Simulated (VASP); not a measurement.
## YP in VASP 6.6.1, single-point calculation

INCAR

```
ISIF = 2
LWAVE = .FALSE.
LREAL = .FALSE.
SIGMA = 0.4
NELM = 84
GGA = PE
LASPH = .TRUE.
LCHARG = .FALSE.
IBRION = -1
NBANDS = 15
ENCUT = 520
EDIFF = 1E-7
PREC = Accurate
NSW = 0
ISMEAR = 1
```

KPOINTS

```
KPOINTS created by Atomic Simulation Environment
0
Gamma
8 8 8
0 0 0
```

POSCAR

```
Y  P
 1.0000000000000000
    -0.0000000000000000    2.8419402380467380    2.8419402380467380
     2.8419402380467380    0.0000000000000000    2.8419402380467380
     2.8419402380467380    2.8419402380467380   -0.0000000000000000
 Y   P
   1   1
Cartesian
 -0.0000000000000000 -0.0000000000000000 -0.0000000000000000
  2.8419402380467385  2.8419402380467385  2.8419402380467385
```

The recommended PBE PAW datasets give the neutral cell 16 valence electrons.

Command

```
mpirun -np 1 vasp_std
```

OSZICAR

```
N       E                     dE             d eps       ncg     rms          rms(c)
DAV:   1     0.434312870031E+02    0.43431E+02   -0.76561E+03   870   0.100E+03
DAV:   2    -0.135879795703E+02   -0.57019E+02   -0.53523E+02  1122   0.194E+02
DAV:   3    -0.162747983511E+02   -0.26868E+01   -0.26510E+01  1217   0.304E+01
DAV:   4    -0.163621141404E+02   -0.87316E-01   -0.87293E-01  1081   0.551E+00
DAV:   5    -0.163649350135E+02   -0.28209E-02   -0.28208E-02  1269   0.766E-01    0.279E+01
DAV:   6    -0.151806643052E+02    0.11843E+01   -0.16284E+00   975   0.747E+00    0.215E+01
DAV:   7    -0.151382795197E+02    0.42385E-01   -0.50094E-01  1223   0.423E+00    0.818E+00
DAV:   8    -0.151306100835E+02    0.76694E-02   -0.92174E-02  1038   0.181E+00    0.486E-01
DAV:   9    -0.151290183322E+02    0.15918E-02   -0.10032E-02  1003   0.637E-01    0.362E-01
DAV:  10    -0.151286132415E+02    0.40509E-03   -0.10936E-03   996   0.280E-01    0.270E-01
DAV:  11    -0.151286407242E+02   -0.27483E-04   -0.19411E-04  1046   0.114E-01    0.916E-02
DAV:  12    -0.151286377649E+02    0.29593E-05   -0.12781E-05  1038   0.284E-02    0.518E-02
DAV:  13    -0.151286362978E+02    0.14671E-05   -0.22430E-06  1119   0.122E-02    0.151E-02
DAV:  14    -0.151286362083E+02    0.89447E-07   -0.60185E-07  1047   0.547E-03
   1 F= -.15128636E+02 E0= -.15130862E+02  d E =0.667613E-02
```

From OUTCAR

```
k-points           NKPTS =     29   k-points in BZ     NKDIM =     29   number of bands    NBANDS=     15

   NELECT =      16.0000    total number of electrons

   dimension x,y,z NGX =    30 NGY =   30 NGZ =   30
   dimension x,y,z NGXF=    60 NGYF=   60 NGZF=   60

  energy-cutoff  :      520.00
  volume of cell :       45.91
      direct lattice vectors                 reciprocal lattice vectors
     0.000000000  2.841940238  2.841940238    -0.175936142  0.175936142  0.175936142
     2.841940238  0.000000000  2.841940238     0.175936142 -0.175936142  0.175936142
     2.841940238  2.841940238  0.000000000     0.175936142  0.175936142 -0.175936142

 k-points in reciprocal lattice and weights: KPOINTS created by Atomic Simulation Env
   0.00000000  0.00000000  0.00000000       0.002
   0.12500000  0.00000000  0.00000000       0.016
   0.25000000  0.00000000  0.00000000       0.016
   0.37500000  0.00000000  0.00000000       0.016
   0.50000000  0.00000000  0.00000000       0.008
   0.12500000  0.12500000  0.00000000       0.012
   0.25000000  0.12500000  0.00000000       0.047
   0.37500000  0.12500000  0.00000000       0.047
   ...

 E-fermi :   4.3203

 k-point     1 :       0.0000    0.0000    0.0000
  band No.  band energies     occupation
      1     -37.7226      2.00000
      2     -17.6417      2.00000
      3     -17.6417      2.00000
      4     -17.6417      2.00000
      5      -5.9460      2.00000
      6       4.7846     -0.06954
      7       4.7846     -0.06954
      8       4.7846     -0.06954
      9       5.9146     -0.00000
     10       5.9146     -0.00000
     11       5.9146     -0.00000
     12       6.6087     -0.00000
     13       6.6087     -0.00000
     14       8.7804     -0.00000
     15      12.6618      0.00000

 k-point     2 :       0.1250    0.0000    0.0000
  band No.  band energies     occupation
      1     -37.7202      2.00000
      2     -17.6799      2.00000
      3     -17.6453      2.00000
      4     -17.6453      2.00000
      5      -5.7573      2.00000
      6       3.6405      2.03713
      7       4.0642      1.87463
      8       4.0642      1.87463
      9       6.2205     -0.00000
     10       6.2205     -0.00000
     11       6.3085     -0.00000
     12       7.5635     -0.00000
     13       7.5635     -0.00000
     14       9.6309     -0.00000
     15      13.2496      0.00000

 k-point     3 :       0.2500    0.0000    0.0000
  band No.  band energies     occupation
      1     -37.7143      2.00000
      2     -17.7700      2.00000
      3     -17.6539      2.00000
      4     -17.6539      2.00000
      5      -5.2540      2.00000
      6       2.0185      2.00000
      7       3.1777      2.00041
      8       3.1777      2.00041
      9       6.6986     -0.00000
     10       6.9198     -0.00000
     11       6.9198     -0.00000
     12       9.2965     -0.00000
     13       9.2965     -0.00000
     14      10.9426     -0.00000
     15      13.7419      0.00000

 ...

  Total       -0.1962936     -0.1962936     -0.1962936      0.0000000      0.0000000      0.0000000
  in kB       -6.8508085     -6.8508085     -6.8508085      0.0000000      0.0000000      0.0000000
  external PRESSURE =      -6.8508085 kB  Pullay stress =       0.0000000 kB

 POSITION                                       TOTAL-FORCE (eV/Angst)
 -----------------------------------------------------------------------------------
      0.00000      0.00000      0.00000         0.000000      0.000000      0.000000
      2.84194      2.84194      2.84194         0.000000      0.000000     -0.000000
 -----------------------------------------------------------------------------------
    total drift:                               -0.000000      0.000000      0.000000

  FREE ENERGIE OF THE ION-ELECTRON SYSTEM (eV)
  ---------------------------------------------------
  free  energy   TOTEN  =       -15.1286362083 eV

  energy  without entropy=      -15.1353123390  energy(sigma->0) =      -15.13086159
```

It converged. Results: gap between bands v and c on the k mesh -0.80 eV (bands overlap: a metal); least direct gap on the k mesh 0.27 eV; pressure -0.7 GPa. Band v is the last that the valence electrons fill when counted band by band, and c is the next.

One setting is odd (smearing far too wide), but here it hardly changes the result.

On sound settings PBE gives a gap of -0.79 eV on its mesh and a pressure of -0.7 GPa for the intended cell. This run's energy (σ→0) differs from it by -1 meV an atom.

The run took about 23 s on one core of a shared host (Intel Xeon Platinum 8488C) and held 0.19 GiB at most.
